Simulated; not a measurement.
Theory: DFT PBE, scalar-relativistic, plane waves, PAW. Settings: cutoff 420 eV, Γ-centred meshes spaced at most about 0.3 Å⁻¹, and about 0.25 Å⁻¹ or finer for metals (2π included), Gaussian smearing. No spin polarisation.

These are static total energies at zero pressure.

Two forms of Sc3RhAu were relaxed alike.

A.

```cif
data_structure
_symmetry_space_group_name_H-M 'Pm-3m'
_symmetry_Int_Tables_number 221
_cell_length_a 4.9468
_cell_length_b 4.9468
_cell_length_c 4.9468
_cell_angle_alpha 90.000
_cell_angle_beta 90.000
_cell_angle_gamma 90.000
_cell_volume 121.05
loop_
_atom_site_label
_atom_site_type_symbol
_atom_site_symmetry_multiplicity
_atom_site_Wyckoff_symbol
_atom_site_fract_x
_atom_site_fract_y
_atom_site_fract_z
_atom_site_occupancy
Sc1 Sc 3 d 0.50000 0.00000 0.00000 1
Rh1 Rh 1 a 0.00000 0.00000 0.00000 1
Au1 Au 1 b 0.50000 0.50000 0.50000 1
```

B.

```cif
data_structure
_symmetry_space_group_name_H-M 'Pm-3m'
_symmetry_Int_Tables_number 221
_cell_length_a 5.0585
_cell_length_b 5.0585
_cell_length_c 5.0585
_cell_angle_alpha 90.000
_cell_angle_beta 90.000
_cell_angle_gamma 90.000
_cell_volume 129.44
loop_
_atom_site_label
_atom_site_type_symbol
_atom_site_symmetry_multiplicity
_atom_site_Wyckoff_symbol
_atom_site_fract_x
_atom_site_fract_y
_atom_site_fract_z
_atom_site_occupancy
Sc1 Sc 3 c 0.50000 0.50000 0.00000 1
Rh1 Rh 1 a 0.00000 0.00000 0.00000 1
Au1 Au 1 b 0.50000 0.50000 0.50000 1
```

Task: Which placement of the atoms is lower in energy, and by how much?

Result: A is lower, by 0.56 eV/atom. The two share one framework of sites and differ in which element sits where. A has the antiperovskite type, space group Pm-3m (No. 221), 24.2 Å³/atom and no gap on its mesh; B has the antiperovskite type, space group Pm-3m (No. 221), 25.9 Å³/atom and no gap. Counting all near atoms (those within 1.25 times the shortest distance at each site; a plus sign parts nearer from farther groups), A has Sc 2, Rh 6, Au 12+8 and B has Sc 2, Rh 12+8, Au 6. The denser one is the lower, and pressure would at first widen the difference. In A, around Sc lie 2 Rh at 2.47 Å, 4 Au at 3.50 Å and 8 Sc at 3.50 Å; around Rh lie 6 Sc at 2.47 Å; Au is surrounded by 12 Sc at 3.50 Å. In B, around Sc lie 2 Au at 2.53 Å, 4 Rh at 3.58 Å and 8 Sc at 3.58 Å; Rh has 12 Sc at 3.58 Å; Au has 6 Sc at 2.53 Å. Both come from invented guesses.

These runs have no spin–orbit coupling, which can matter for Au.
